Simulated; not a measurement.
BN built on the rocksalt prototype at its r2SCAN geometry, run at 4 levels of theory. The calculation is spin-unpolarised, and the structure need not be a phase that has been made.

The LDA input:
```yaml
crystal:
  lattice:
    - [0.0, 1.7458259068, 1.7458259068]
    - [1.7458259068, 0.0, 1.7458259068]
    - [1.7458259068, 1.7458259068, 0.0]
  atoms:
    - { symbol: B, position: [0.0, 0.0, 0.0] }
    - { symbol: "N", position: [0.5, 0.5, 0.5] }
kpoints:
  mp_grid: { grid: [12, 12, 12] }
  band_path:
    path:
      - [0.0, 0.0, 0.0]
      - [0.5, 0.0, 0.5]
      - [0.625, 0.25, 0.625]
      - [0.375, 0.375, 0.75]
      - [0.5, 0.5, 0.5]
      - [0.5, 0.25, 0.75]
      - [0.0, 0.166667, -0.167969]
      - [0.0, 0.5, 0.5]
    npoints: 1
hamiltonian:
  xc: lda
scf:
  occupations: { method: fixed }
  n_extra_bands: 4
output:
  forces: true
  stress: true
  eigenvalues: true
```

Main results, then, where recorded, the levels near the gap in eV from the Fermi energy (columns number the bands from 0), one row a point of the path (Γ, X, U, K, L, W, K–Γ (0.55), X):
```
Crystal: 2 atoms, lattice volume = 10.642 Å³
Symmetry: 48 space group operations
Space group: Fm-3m (ITA 225)
```
```
Basis set: ecut = 420 eV, 181 PW (Γ)
Bands: 8, of which v1, the nominal top of the filled ones, is band 4 counted from 1 (3 counted from 0)
k-points: 72 of 1728
Free energy (F): -523.029812 eV
Fermi energy:    14.399735 eV
--- Stress (GPa, compression-positive) ---
      -10.968021       0.000000       0.000000
        0.000000     -10.968021       0.000000
        0.000000       0.000000     -10.968021
  P = ⅓ Tr σ = -10.9680 GPa (-109.680 kbar)
```
```tsv
band_0	band_1	band_2	band_3	band_4	band_5	band_6
-22.400	-0.951	-0.951	-0.951	9.415	11.829	11.829
-14.263	-11.984	-5.713	-5.713	1.364	8.708	14.387
-14.535	-10.738	-8.970	-4.453	3.320	11.056	12.530
-14.535	-10.738	-8.970	-4.453	3.320	11.056	12.530
-17.173	-12.597	-0.686	-0.686	5.050	5.050	7.249
-14.103	-9.582	-9.582	-6.952	7.142	7.688	14.203
-20.336	-5.544	-4.350	0.000	6.448	7.800	11.668
-14.263	-11.984	-5.713	-5.713	1.364	8.708	14.387
```

LDA gives an indirect gap of 1.36 eV, from K–Γ (0.55 of the way from K) to X; the least direct gap is 5.74 eV at L.

Question: In the first input these blocks are replaced (the band path and keys that only write files left aside):
```yaml
hamiltonian:
  xc: r2scan
```
What comes out?

Answer:
```
Basis set: ecut = 500 eV, 283 PW (Γ)
Bands: 8, of which v1, the nominal top of the filled ones, is band 4 counted from 1 (3 counted from 0)
k-points: 72 of 1728
Free energy (F): -540.251959 eV
Fermi energy:    14.557414 eV
--- Stress (GPa, compression-positive) ---
        0.029298       0.000000       0.000000
        0.000000       0.029298       0.000000
        0.000000       0.000000       0.029298
  P = ⅓ Tr σ = 0.0293 GPa (0.293 kbar)
```
```tsv
band_0	band_1	band_2	band_3	band_4	band_5	band_6
-23.717	-0.925	-0.925	-0.925	9.782	13.150	13.150
-15.522	-12.332	-5.906	-5.906	1.340	9.609	15.874
-15.751	-11.043	-9.390	-4.594	3.593	12.179	13.622
-15.751	-11.043	-9.390	-4.594	3.593	12.179	13.622
-18.350	-13.168	-0.737	-0.737	5.801	5.801	7.914
-15.345	-9.853	-9.853	-7.346	7.606	8.524	15.563
-21.564	-5.924	-4.447	0.000	7.312	8.625	12.397
-15.522	-12.332	-5.906	-5.906	1.340	9.609	15.874
```
With r2SCAN the valence top lies at K–Γ (0.56 of the way from K) and the conduction bottom at X, 1.34 eV higher; the smallest vertical gap, at L, is 6.54 eV. The mean stress is close to zero (0.03 GPa).

Question: In the first input these blocks are replaced (the band path and keys that only write files left aside):
```yaml
kpoints:
  mp_grid: { grid: [8, 8, 8] }
hamiltonian:
  xc: hse06
```
What comes out?

Answer:
```
Basis set: ecut = 420 eV, 181 PW (Γ)
Bands: 8, of which v1, the nominal top of the filled ones, is band 4 counted from 1 (3 counted from 0)
k-points: 29 of 512
Exchange kernel: α = 0.2500, screened, ω = 0.2079 Å⁻¹, Wigner–Seitz truncation, v(0) = 1043.6376 eV·Å³, q-mesh 8×8×8
hybrid outer 1: dexx = +3.443e-3 eV, tail = 3.81e-6 eV
hybrid outer 2: dexx = +3.560e-8 eV, tail = 1.52e-8 eV, Δε = 1.43e-3 eV
Free energy (F): -538.706456 eV
Fermi energy:    13.880875 eV
--- Stress (GPa, compression-positive) ---
       -8.414550       0.000000       0.000000
        0.000000      -8.414550       0.000000
        0.000000       0.000000      -8.414550
  P = ⅓ Tr σ = -8.4145 GPa (-84.145 kbar)
```
```tsv
band_0	band_1	band_2	band_3	band_4	band_5	band_6
-24.544	-0.919	-0.919	-0.919	10.986	14.205	14.205
-15.946	-12.863	-6.068	-6.068	2.329	10.082	17.019
-16.200	-11.512	-9.700	-4.670	4.549	13.277	14.578
-16.200	-11.512	-9.700	-4.670	4.549	13.277	14.578
-18.955	-13.702	-0.597	-0.597	6.656	6.656	8.824
-15.764	-10.254	-10.254	-7.488	8.752	9.542	16.608
-22.317	-6.064	-4.593	0.147	8.217	9.572	13.645
-15.946	-12.863	-6.068	-6.068	2.329	10.082	17.019
```
With HSE06 the valence top lies at K–Γ (0.55 of the way from K) and the conduction bottom at X, 2.18 eV higher; the smallest vertical gap, at L, is 7.25 eV. The mean pressure is -8.4 GPa (compression positive), so HSE06 would shrink the cell's volume. The stress of a hybrid is loosely converged here.

Question: In the first input these blocks are replaced (the band path and keys that only write files left aside):
```yaml
crystal:
  # lattice and atoms as above
  host: atoms
kpoints:
  mp_grid: { grid: [8, 8, 8] }
hamiltonian:
  xc:
    exchange: pbe
    correlation: pbe
    exx: { coeff: inverse_dielectric }
```
What comes out?

Answer:
```
ε∞ on k-mesh 4×4×4 of a primitive cell: xx 8.6071, yy 8.6071, zz 8.6071; 3/Tr ε∞, of that cell with its empty space = 0.11618296928590222
Basis set: ecut = 420 eV, 181 PW (Γ)
Bands: 8, of which v1, the nominal top of the filled ones, is band 4 counted from 1 (3 counted from 0)
k-points: 29 of 512
hybrid outer 1: dexx = +4.725e-4 eV, tail = 3.76e-7 eV
hybrid outer 2: dexx = +2.957e-9 eV, tail = 2.15e-8 eV, Δε = 3.20e-4 eV
Free energy (F): -538.775747 eV
Fermi energy:    14.057825 eV
--- Stress (GPa, compression-positive) ---
       -1.978643       0.000000       0.000000
        0.000000      -1.978643       0.000000
        0.000000       0.000000      -1.978643
  P = ⅓ Tr σ = -1.9786 GPa (-19.786 kbar)
```
```tsv
band_0	band_1	band_2	band_3	band_4	band_5	band_6
-23.448	-0.874	-0.874	-0.874	10.416	13.455	13.455
-15.147	-12.342	-5.816	-5.816	2.124	9.800	16.143
-15.398	-11.046	-9.296	-4.490	4.257	12.592	13.962
-15.398	-11.046	-9.296	-4.490	4.257	12.592	13.962
-18.061	-13.103	-0.570	-0.570	6.260	6.260	8.365
-14.972	-9.843	-9.843	-7.199	8.295	9.008	15.838
-21.306	-5.786	-4.406	0.140	7.751	9.064	12.958
-15.147	-12.342	-5.816	-5.816	2.124	9.800	16.143
```
The DDH-PBE0 gap is indirect, 1.98 eV (K–Γ (0.55 of the way from K) to X), below the direct gap of 6.83 eV at L. The mean pressure is -2.0 GPa (compression positive), so DDH-PBE0 would shrink the cell's volume. (The program warns that its thresholds are loose for a hybrid's stress.)

Small level splittings and stresses of the hybrids carry the error of their coarser meshes.

Totals of different functionals can't be compared.

Run times: 8 timed runs behind this (inputs of 2 atoms) took 0.58 to 21 s of wall time each (median 3.8 s), on 2 threads of Arm Neoverse V1. For example: LDA single point, 0.58 s; PBE band structure, 0.66 s; r2SCAN single point, 1.2 s; r2SCAN relaxation, 2.9 s; PBE relaxation, 4.7 s; HSE06 single point, 19 s. Launch command: `dft run input.yaml --threads 2 --pin off --max-ram 2211MiB --backend cpu --events-out ev --progress --plain --runs-dir out`. Each time covers all that its run computed. The machines were shared, so the times are rough. The program was a development build.
